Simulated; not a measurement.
The elements of this relaxed trial crystal are hidden behind letters.

```
lattice vectors (Å)
   3.6005    0.0000    0.0000
   0.0000    6.0553    0.0000
   0.0000    0.0000    5.6117
fractional positions
X 0.0000 0.9476 0.0045
X 0.0000 0.0524 0.5045
Z 0.0000 0.3173 0.1842
Z 0.5000 0.1418 0.8099
Z 0.0000 0.6827 0.6842
Z 0.5000 0.8582 0.3099
Q 0.5000 0.5674 0.0014
Q 0.5000 0.4326 0.5014
```

All numbers below come from an electronic-structure code, DFT PBE, scalar-relativistic, plane waves, PAW. The final run on the 8-atom cell used 420 eV, a Γ-centred 10×6×8 mesh, 0.10 eV smearing and no spin polarisation.

| Item | Value |
| --- | --- |
| Space group | Pmc2_1 (No. 26) |
| Conventional cell | a = 3.601 Å, b = 6.055 Å, c = 5.612 Å |
| Volume per atom | 15.29 Å³ |
| Density | 10.83 g/cm³ |
| Energy over the elements | −0.39 eV/atom |
| Gap on the 10×6×8 mesh of the 8-atom cell | 0 eV (a metal) |

Energies are uncorrected and count from the elements' standard states at the same level.

Question: X is a d-block element of period 4, Z is a p-block element of period 4 and Q is a d-block element of period 6. Which elements are they?

Answer: X = Ni, Z = Ge, Q = Pt, so the formula is NiGe2Pt. Density times volume gives a mean mass of 10.83 × 15.29/1.6605 = 99.7 u per atom, and this set has 99.8 u. Ni has 6 Ge at 2.41–2.54 Å, 2 Ni at 2.88 Å and 2 Pt at 2.92 Å; Ge on its first site is surrounded by 2 Ni at 2.41–2.46 Å, 4 Pt at 2.57–2.63 Å and 2 Ge at 2.96 Å; Pt has 5 Ge at 2.47–2.63 Å, 1 Ge at 2.79 Å, 2 Pt at 2.92 Å and 2 Ni at 2.92 Å; 1 more site not described. Other sets within the hints have nearly the same mass, so mass alone doesn't settle it; this one was computed.

Spin–orbit coupling, which can matter for Pt, is left out. Trial moments died out on the coarse mesh, so the last step has no spin; another magnetic start might hold. A later test with randomly moved atoms came back to the same energy, though modes that don't fit the test's cell weren't probed.

Wall time of the runs with 8 atoms in the input, where recorded: PBE single point, 67 s; PBE cell relaxation (2 runs), 3.3 to 3.7 min each. They ran on 4 threads of AMD EPYC (Zen 3). Launch command: `dft run input.yaml --threads 4 --pin off --max-ram 8192MiB --backend cpu --events-out ev --progress --plain --runs-dir out`. Each time covers all that its run computed. The hosts were shared with other jobs. The program was a development build.
